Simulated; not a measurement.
# A substitution in AcIrSi

Method: PBEsol, scalar-relativistic; spin polarisation where moments were expected; PAW, 600 eV, Gaussian smearing of 0.05 eV.

AcIrSi was relaxed to zero pressure in the BaPtSb-type structure, built from a prototype.

The structure is hexagonal, space group P-6m2 (No. 187). The conventional cell has a = 4.145 Å, b = 4.145 Å, c = 4.590 Å, α = 90.00°, β = 90.00°, γ = 120.00°. Ac (site symmetry -6m2) has 6 Ir at 3.32 Å and 6 Si at 3.32 Å as nearest neighbours. Ir (site symmetry -6m2) is surrounded by 3 Si at 2.39 Å. Si (site symmetry -6m2) is surrounded by 3 Ir at 2.39 Å. Neighbours are those within 15 % of a site's shortest distance, so a longer bond may be listed from one end only.

Results for AcIrSi: a (Å) 4.145, c (Å) 4.590, V (Å³/atom) 22.77, shortest unlike bond (Å) 2.39, gap (eV) metal, B0 (GPa) 112, E_f (eV/atom) -0.80.

Problem. All Ir is replaced by Rh and the cell relaxed again in the same space group. What comes out?

Solution. AcRhSi: a (Å) 4.159, c (Å) 4.539, V (Å³/atom) 22.67, shortest unlike bond (Å) 2.40, gap (eV) metal, B0 (GPa) 99, E_f (eV/atom) -0.82.

The volume changes by −0.4 %, or −0.1 % in mean length, and the shortest unlike bond by 0.01 Å. The bulk modulus goes from 111.6 to 98.8 GPa. Ir has 32 electrons more than Rh, yet its cell differs by only +0.4 % in volume: the lanthanide contraction and relativistic effects offset the extra shell.

Whether AcIrSi and AcRhSi form in this structure isn't claimed. The heavy elements are treated without spin–orbit coupling. The PAW datasets were made for PBE. E_f is the formation energy from the elements run alike, at 0 K, without zero-point energy; it is good to about 0.01 eV/atom as a calculation.

All runs used the PAW datasets of the set soft_2.

Wall times with 3 atoms in the input, where recorded: PBEsol fixed-volume relaxation (8 runs), 15 to 20 s each; PBEsol single point (2 runs), 28 to 31 s each. They ran on 4 threads of Arm Neoverse V1. Launch command: `dft run input.yaml --threads 4 --pin off --max-ram 4096MiB --backend cpu --events-out ev --progress --plain --runs-dir out`. The times give a sense of scale, and aren't a controlled comparison. The hosts were shared with other jobs. The program was a development build.
